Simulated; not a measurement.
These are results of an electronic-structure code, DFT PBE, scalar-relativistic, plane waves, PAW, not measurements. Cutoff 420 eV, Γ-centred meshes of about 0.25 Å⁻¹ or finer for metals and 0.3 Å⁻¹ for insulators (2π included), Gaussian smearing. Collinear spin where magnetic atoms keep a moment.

Temperature and zero-point effects are left out.

Compare these two cells of Cs3Sc2, each relaxed at this level.

A. (ferromagnetic moments up to 1.0 μB) Space group R-3m (No. 166), trigonal, a = 5.312 Å, c = 46.583 Å. Around Cs on a site of symmetry 3m lie 3 Sc at 4.20 Å, 3 Sc at 4.48 Å and 9 Cs at 5.31–5.61 Å; Cs on a site of symmetry -3m has 12 Cs at 5.31–5.61 Å; Sc is surrounded by 3 Sc at 3.09 Å, 3 Cs at 4.20 Å and 3 Cs at 4.48 Å.

B. (no moments) Space group P4/mmm (No. 123), tetragonal, a = 4.308 Å, c = 16.738 Å. Around Cs on a site of symmetry 4/mmm lie 4 Cs at 4.31 Å; Cs on a site of symmetry 4mm has 1 Sc at 3.66 Å, 4 Cs at 4.31 Å and 4 Sc at 4.77 Å; around Sc on its first site lie 4 Sc at 3.05 Å, 4 Sc at 4.31 Å and 8 Cs at 4.77 Å; Sc on its second site is surrounded by 4 Sc at 3.05 Å and 2 Cs at 3.66 Å.

**Question.** Which would you expect to be lower, and how large is the difference?

**Answer.** B is lower, by 163 meV/atom. A has space group R-3m (No. 166), 75.9 Å³/atom and no gap on its mesh; B has space group P4/mmm (No. 123), 62.1 Å³/atom and no gap. Counting all near atoms (those within 1.25 times the shortest distance at each site; a plus sign parts nearer from farther groups; a slash parts the counts of unlike sites), A has Cs 6/12, Sc 3 and B has Cs 4/1+4, Sc 4/4+2. Their magnetic states differ too. The denser one is the lower, and pressure would at first widen the difference. Even the lower one lies +0.53 eV/atom against the reference forms of the elements (uncorrected), so neither is stable at this level. Both come from trial cells of a structure search.

Another magnetic order may lie lower. Trial moments fell under 0.15 μB along the way in P4/mmm; another start might hold them. B has imaginary phonons (to 61i cm⁻¹ on its k mesh, which matters in a metal), so it may be a saddle point. Other cells relaxed within their symmetry can be saddle points.

Wall times, where recorded: PBE single point (5 atoms), 8.6 s on one thread; PBE cell relaxation (2 runs, 5 atoms), 66 s to 2.2 min each on one thread; PBE phonon run, 4.2 min on 3 threads. They ran on AMD EPYC 9R45 (Zen 5). Launch command of the longest: `dft run input.yaml --threads 3 --pin off --max-ram 7680MiB --backend cpu --events-out ev --progress --plain --runs-dir out`. This isn't a like-for-like benchmark. The hosts were shared, so the times are rough. The program was a development build.
